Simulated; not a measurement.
The calculation used DFT PBE, scalar-relativistic, plane waves, PAW. Several structures of ScAl₃N₄ were relaxed, and the powder pattern of one of them was computed from 10° to 70° in 2θ (λ = 1.5406 Å; lines under 1 % are left out).

Cu Kα1 powder pattern (kinematic, no thermal factors).
2θ (°) (relative intensity): 19.59 (3), 27.84 (5), 34.27 (100), 39.77 (14), 44.71 (3), 49.24 (2), 57.51 (47), 68.68 (33)

Problem. Which structure gives it?
A. Space group P-43m (No. 215), cubic, a = 4.529 Å. Sc has 4 N at 2.06 Å; Al is surrounded by 4 N at 1.93 Å; N is surrounded by 3 Al at 1.93 Å and 1 Sc at 2.06 Å.
B. Space group I4/mmm (No. 139), tetragonal, a = 4.254 Å, c = 8.258 Å. Sc has 6 N at 2.13–2.17 Å and 12 Al at 2.96–3.01 Å; around Al on a site of symmetry 4/mmm lie 2 N at 1.96 Å, 4 N at 2.13 Å, 8 Al at 2.96 Å and 4 Sc at 3.01 Å; N on a site of symmetry 4mm is surrounded by 1 Al at 1.96 Å, 4 Al at 2.13 Å and 1 Sc at 2.17 Å; 2 more sites not described.
C. Space group Pm-3m (No. 221), cubic, a = 4.216 Å. Around Sc lie 6 N at 2.11 Å and 12 Al at 2.98 Å; around Al lie 6 N at 2.11 Å, 4 Sc at 2.98 Å and 8 Al at 2.98 Å; N on a site of symmetry 4/mmm has 2 Sc at 2.11 Å and 4 Al at 2.11 Å; 1 more site not described.

Solution. A. Its strongest line, at 2θ = 34.27°, has d = λ/(2 sin θ) = 2.615 Å and is the (1 1 1) reflection of the conventional P-43m cell with a = 4.529 Å. The others have their strongest lines at 42.5° (B); 42.9° (C).

The cells needn't be stable.
